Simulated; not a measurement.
An input:

```yaml
crystal:
  lattice:
    - [0.0, 2.3442058457, 2.3442058457]
    - [2.3442058457, 0.0, 2.3442058457]
    - [2.3442058457, 2.3442058457, 0.0]
  atoms:
    - { symbol: Ni, position: [0.0, 0.0, 0.0], spin: 0.527 }
    - { symbol: Ni, position: [0.5, 0.5, 0.5], spin: 0.527 }
hamiltonian:
  xc: pbesol
  pseudopotentials:
    kind: paw
    paw:
      Ni: "pseudopotentials/Ni.paw"
basis:
  ecutwfc: 420
  fft_grid_basis: typed
kpoints:
  mp_grid: { grid: [13, 13, 13], shift: [0, 0, 0] }
magnetization:
  spin_polarized: true
scf:
  occupations: { method: fermi_dirac, width: 0.05 }
  lower_state_search: "off"
output:
  stress: true
  write_density: true
  write_potential: true
  elf: true
  volumetric_format: npy
```

and its output:

```
Warning: the record states the generating functional pbe (its physics header spells it `PBE`), which answers neither for hamiltonian.xc's functional nor for the pbesol family's — results may be inconsistent (PPs are generated against a specific XC)
Engine: dft, x86_64-unknown-linux-gnu
Pseudopotentials: kind: paw
Pseudopotential: Ni, paw, valence charge 18, recommended cutoff 420 eV (normal) 
Functional definition: PBEsol
  exchange = pbesol_x
  correlation = pbesol_c
Crystal: 2 atoms, lattice volume = 25.764 Å³
Basis set: ecut = 420 eV, 531 PW (Γ)
Bands: 23, of which v1, the nominal top of the filled ones, is band 18 counted from 1 (17 counted from 0)
Symmetry: 96 space group operations
Space group: Pm-3m (ITA 221), of the structure as read, at distance tolerance 3.0e-5 Å
Magnetic group: BNS 221.92 (UNI 1594), of the structure as read, at distance tolerance 3.0e-5 Å
k-points: 84 of 2197
Non-local potential: Ni, projectors of the file, l = 0: 3, l = 1: 2, l = 2: 3, l = 3: 1
PAW form: soft (Blöchl's): semilocal exchange-correlation on the pseudo side does not see the compensation charge
PAW frozen core: Ni, regenerated for the run's functional, and the local potential with it (the file was generated under x = pbe(κ = 0.804, μ = 0.2195149727645171), c = pbe(β = 0.06672455060314922))
PAW one-centre angular grid: Ni, 590 points (default); XC on 64 Gauss nodes
Initial density: superposition of atomic densities (chi_scale 0.1, normalization cell)
Starting moments: Σ|m| = 1.054 μB on 2 of 2 sites
Initial wavefunctions: pseudopotential atomic-orbital guess
Functional: x = pbesol(κ = 0.804, μ = 0.12345679012345678), c = pbesol(β = 0.046)
iter 1 solved again at ethr=2.46e-3 eV; its pass at ethr=3.10e-3 eV (dr2=8.84e-1 eV) is discarded
SCF iter   1: F=—  HF=-11608.455857 eV  |F-HF|=—  |Δ(HF+E_count)|=         —  Δρ=4.23e-2 (↑4.23e-2 ↓3.30e-2)  dr2=8.83e-1  dr2_m=6.88e-3  M=0.971 μB ∫|m|=0.974 μB  β_m=1.00  ethr=2.46e-3  ⟨swp⟩=1.0  Hψ=19668  notcnv=0
spin=Collinear: Kerker preconditioning applied to the charge; magnetization (m = ρ↑ − ρ↓) channel mixes plain (no charge-response kernel on spin).
SCF iter   2: F=—  HF=-11608.383297 eV  |F-HF|=—  |Δ(HF+E_count)|=   7.26e-2  Δρ=1.64e-2 (↑1.64e-2 ↓8.37e-3)  dr2=1.03e-1  dr2_m=5.98e-3  M=0.995 μB ∫|m|=1.027 μB  β_m=1.00  ethr=2.45e-3  ⟨swp⟩=2.8  Hψ=6236  notcnv=0
SCF iter   3: F=—  HF=-11608.366449 eV  |F-HF|=—  |Δ(HF+E_count)|=   1.68e-2  Δρ=1.01e-2 (↑1.01e-2 ↓6.07e-3)  dr2=5.48e-2  dr2_m=1.66e-3  M=1.018 μB ∫|m|=1.060 μB  β_m=1.00  ethr=2.85e-4  ⟨swp⟩=2.0  Hψ=5584  notcnv=0
SCF iter   4: F=—  HF=-11608.336674 eV  |F-HF|=—  |Δ(HF+E_count)|=   2.98e-2  Δρ=8.90e-3 (↑3.52e-3 ↓8.90e-3)  dr2=1.13e-2  dr2_m=2.86e-3  M=1.060 μB ∫|m|=1.108 μB  β_m=1.00  ethr=1.52e-4  ⟨swp⟩=2.0  Hψ=6186  notcnv=0
SCF iter   5: F=—  HF=-11608.346214 eV  |F-HF|=—  |Δ(HF+E_count)|=   9.54e-3  Δρ=5.91e-3 (↑3.34e-3 ↓5.91e-3)  dr2=8.78e-3  dr2_m=5.69e-4  M=1.077 μB ∫|m|=1.130 μB  β_m=1.00  ethr=3.14e-5  ⟨swp⟩=3.0  Hψ=6181  notcnv=0  defer=2
SCF iter   6: F=—  HF=-11608.351552 eV  |F-HF|=—  |Δ(HF+E_count)|=   5.34e-3  Δρ=1.64e-3 (↑5.56e-4 ↓1.64e-3)  dr2=5.79e-4  dr2_m=1.51e-4  M=1.085 μB ∫|m|=1.140 μB  β_m=0.30  ethr=2.44e-5  ⟨swp⟩=2.5  Hψ=6863  notcnv=0  defer=2
Mixer restart at iter 6: flushing history
spin-set hold released at iteration 6 (site moments contracting): the magnetisation degrees of freedom join the quasi-Newton model from the next iteration; the mixer history was flushed
SCF iter   7: F=—  HF=-11608.353814 eV  |F-HF|=—  |Δ(HF+E_count)|=   2.26e-3  Δρ=2.02e-3 (↑1.15e-3 ↓2.02e-3)  dr2=2.70e-4  dr2_m=5.41e-4  M=1.096 μB ∫|m|=1.153 μB  β_m=0.49  ethr=1.61e-6  ⟨swp⟩=1.3  Hψ=4259  notcnv=0  defer=2
SCF iter   8: F=—  HF=-11608.356675 eV  |F-HF|=—  |Δ(HF+E_count)|=   2.86e-3  Δρ=2.38e-3 (↑2.38e-3 ↓2.12e-3)  dr2=2.35e-5  dr2_m=1.17e-3  M=1.133 μB ∫|m|=1.197 μB  β_m=0.50  ethr=7.51e-7  ⟨swp⟩=2.0  Hψ=7014  notcnv=0  defer=2
SCF iter   9: F=—  HF=-11608.357093 eV  |F-HF|=—  |Δ(HF+E_count)|=   4.18e-4  Δρ=1.57e-3 (↑2.88e-4 ↓1.57e-3)  dr2=2.66e-4  dr2_m=1.86e-4  M=1.163 μB ∫|m|=1.232 μB  β_m=0.67  ethr=6.53e-8  ⟨swp⟩=2.5  Hψ=6939  notcnv=0  defer=2
SCF iter  10: F=—  HF=-11608.357203 eV  |F-HF|=—  |Δ(HF+E_count)|=   1.10e-4  Δρ=2.21e-4 (↑2.21e-4 ↓2.04e-4)  dr2=1.67e-6  dr2_m=9.84e-6  M=1.188 μB ∫|m|=1.262 μB  β_m=0.77  ethr=6.53e-8  ⟨swp⟩=2.6  Hψ=6761  notcnv=0  defer=2
SCF iter  11: F=—  HF=-11608.357228 eV  |F-HF|=—  |Δ(HF+E_count)|=   2.45e-5  Δρ=3.88e-4 (↑2.68e-4 ↓3.88e-4)  dr2=6.12e-5  dr2_m=1.00e-6  M=1.192 μB ∫|m|=1.266 μB  β_m=0.77  ethr=4.63e-9  ⟨swp⟩=2.6  Hψ=7383  notcnv=0  defer=2
SCF iter  12: F=—  HF=-11608.357219 eV  |F-HF|=—  |Δ(HF+E_count)|=   8.47e-6  Δρ=4.44e-5 (↑1.85e-5 ↓4.44e-5)  dr2=3.17e-7  dr2_m=8.73e-8  M=1.193 μB ∫|m|=1.267 μB  β_m=0.89  ethr=4.63e-9  ⟨swp⟩=2.3  Hψ=7135  notcnv=0  defer=2
iter 13 did not close the SCF: its close was put off for a magnetic moment that had not settled (scf_convergence_deferred on its scf_iter line)
SCF iter  13: F=-11608.357220 eV  HF=-11608.357220 eV  |F-HF|=8.84e-9  |Δ(HF+E_count)|=   4.90e-7  Δρ=1.46e-5 (↑1.46e-5 ↓9.77e-6)  dr2=6.25e-8  dr2_m=6.71e-9  M=1.192 μB ∫|m|=1.267 μB  β_m=0.94  ethr=2.78e-10  ⟨swp⟩=9.2  Hψ=27375  notcnv=0
SCF iter  14: F=-11608.357220 eV  HF=-11608.357220 eV  |F-HF|=1.23e-9  |Δ(HF+E_count)|=   9.12e-9  Δρ=3.74e-6 (↑1.37e-6 ↓3.74e-6)  dr2=4.32e-9  dr2_m=6.19e-10  M=1.192 μB ∫|m|=1.267 μB  ethr=1.74e-10  ⟨swp⟩=5.4  Hψ=21564  notcnv=0
SCF 1 converged in 14 iterations: F = -11608.357220 eV  dr2 = 4.32e-9
SCF converged after 14 iterations
Magnetization: 1.1922 μB (18.5961 up, 17.4039 down)
Absolute magnetization: 1.2671 μB (∫|ρ↑−ρ↓|, with the PAW one-centre terms)
Spin contamination: 0.0068 ħ² per cell (⟨S²⟩ above its minimum at these occupations)
Per-site moments (μB) at R_I (Å): [(0.6121982963897458, 0.9669849113512501), (0.6121982963897458, 0.9669849113512501)]
Free energy (F): -11608.357220 eV
Harris-Foulkes:  -11608.357220 eV  (|F-HF|=1.23e-9)
Internal energy: -11608.324239 eV  (E = F + TS)
E sigma→0 (E₀):  -11608.340729 eV
Entropy (-TS):   -0.032980 eV (-16.490 meV/atom)
Fermi energy:    14.439456 eV
--- Per-component energies (eV) ---
  E_band       = -689.302394
  E_kinetic    = 564.016305
  E_local      = -7627.055472  (includes V_loc(G=0)·N_el)
  E_nonlocal   = 1279.696263
  E_hartree    = 3182.734542
  E_xc         = -166.195117
  E_vxc        = -214.997782  (∫ρ·V_xc dr)
  E_paw        = -3195.070380  (= ΣΔE_a)
  E_vpaw       = -1056.438233  (= ΣTr[D̂ρ^β])
  E_aug_tail   = 0.000962  (compensation charges beyond the density's cutoff)
  E_ewald      = -5646.845919
  E_core_change = 0.394578  (= ΣΔE_core)
  E_smearing   = -0.032980  (= −TS)
  E_closure    = 0.000000  (closes the sum)
  Σ components = -11608.357220   (vs F -11608.357220, Δ=0.00e0)
--- Stress (GPa, compression-positive) ---
       -9.912677      -0.000000       0.000000
       -0.000000      -9.912677       0.000000
       -0.000000      -0.000000      -9.912677
  P = ⅓ Tr σ = -9.9127 GPa (-99.127 kbar)
--- Band table (eV; the first three rows and the last of 168) ---
  k-point 0 ↑: bands = ["-88.6152", "-88.5417", "-49.2037", "-49.2037", "-49.2037", "-49.0304", "-49.0304", "-49.0304", "6.4565", "10.8646", "10.8646", "11.2039", "11.2039", "11.2039", "14.0228", "14.0228", "14.0228", "14.7945", "14.7945", "25.8529", "25.8529", "25.8529", "28.1265"]
  k-point 1 ↑: bands = ["-88.6141", "-88.5428", "-49.2016", "-49.2013", "-49.2013", "-49.0333", "-49.0330", "-49.0330", "6.5859", "10.9019", "10.9019", "11.1980", "11.2509", "11.2509", "13.9871", "13.9950", "13.9950", "14.7099", "14.7099", "24.8146", "25.8264", "25.8264", "27.9626"]
  k-point 2 ↑: bands = ["-88.6109", "-88.5458", "-49.1952", "-49.1941", "-49.1941", "-49.0418", "-49.0406", "-49.0406", "6.9696", "11.0133", "11.0133", "11.1838", "11.3878", "11.3878", "13.8876", "13.9109", "13.9109", "14.4703", "14.4703", "22.6687", "25.7851", "25.7851", "28.0333"]
  k-point 83 ↓: bands = ["-87.8426", "-87.8389", "-48.5226", "-48.5225", "-48.4148", "-48.3888", "-48.2839", "-48.2832", "11.4220", "11.4315", "11.7707", "11.7851", "12.8084", "13.2517", "13.7490", "13.7932", "14.2792", "14.4035", "15.9931", "16.9543", "18.5820", "18.8882", "30.3791"]
```

The PBEsol equation of state behind this (2 atoms in its input) took 3.9 s on 2 threads (processor not recorded). The program was a development build.
